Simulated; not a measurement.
Theory: DFT PBE, scalar-relativistic, plane waves, PAW. All cells share a 420 eV cutoff and Γ-centred k meshes spaced at most about 0.3 Å⁻¹ (about 0.25 or finer for metals, 2π included). No spin polarisation.

Formation energies are uncorrected and refer to the elements' standard structures at the same level.

Temperature and zero-point effects are left out. These runs have no spin–orbit coupling, which can matter for W.

Other known phases may be missing.

Formation energies in the Na–W system:

```tsv
phase	lowest cell reached from	ΔE_f (eV/atom)
Na	the element	-0.001
W	the element	0.000
Na7W	Zn7Tc type (Fm-3m)	0.818
Na3W	Cu3Au (L1_2) type (Pm-3m)	1.621
Na2W	Ti2Pd type (I4/mmm)	0.914
NaW	random cell with space group Imma	0.970
NaW2	ThCu2 type (P6/mmm)	1.087
Na2W5	random cell	1.764
NaW3	Cu3Au (L1_2) type (Pm-3m)	1.183
```

The lowest database cell of Na (-0.001) lies slightly below the reference, hence the non-zero entry.

Q: Which phases lie on the convex hull?

A: Only the elements.

Q: Into what does NaW2 decompose, and with what gain?

A: Into 33.3 % Na + 66.7 % W by atoms, gaining 1.09 eV/atom.

Q: Into what does NaW decompose, and with what gain?

A: Into 50.0 % Na + 50.0 % W by atoms, gaining 0.97 eV/atom.

Some candidate types were left out of the draw beforehand, so a known form may be missing.
